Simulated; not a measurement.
## Structures of Ba$_{3}$Sc: which is lowest?

Plane-wave DFT with scalar-relativistic PAW potentials, cutoff 420 eV, Γ-centred meshes chosen by cell and gap, Gaussian smearing with energies taken to zero width. Every cell was relaxed (cell and atoms) in a run of its own, within the symmetry of its start. Functional: PBE.

Relaxed structures (starts from databases or built by putting these elements on another compound's sites):
A. I4/mmm, 4 atoms in the computed cell, a = 6.477 Å, c = 9.214 Å; sites (symmetry × multiplicity) Ba -4m2 × 4 + 4/mmm × 2, Sc 4/mmm × 2; start: built
B. P6/mmm, 4 atoms in the computed cell, a = 6.581 Å, c = 6.702 Å; sites (symmetry × multiplicity) Ba -6m2 × 2 + 6/mmm × 1, Sc 6/mmm × 1; start: built
C. Pm-3m, 4 atoms in the computed cell, a = 5.816 Å; sites (symmetry × multiplicity) Ba 4/mm.m × 3, Sc m-3m × 1; start: built

Problem. Rank them by energy. Could pressure change the order?

Solution.
| structure | group | E − E(lowest) (meV/atom) | V (Å³/atom) | gap on mesh (eV) |
| --- | --- | --- | --- | --- |
| A | I4/mmm | 0.0 | 48.32 | 0.00 |
| C | Pm-3m | 30 | 49.19 | 0.00 |
| B | P6/mmm | 308 | 62.84 | 0.00 |

A is lowest, 30 meV/atom under C. The lowest is also the densest of these, so pressure wouldn't bring one of the others in at first order. Other structures may lie lower than all of these, and vibrations aren't counted.

Spin-orbit coupling is left out, which matters for the bands of heavy elements.

Timing: 3 timed runs behind this (PBE cell relaxation; inputs of 4 atoms) took 28 s to 14 min of wall time each, on one thread of Arm Neoverse V1. Launch command: `dft run input.yaml --threads 1 --pin off --max-ram 2560MiB --backend cpu --events-out ev --progress --plain --runs-dir out`. The hosts were shared, so the times are rough. The program was a development build.
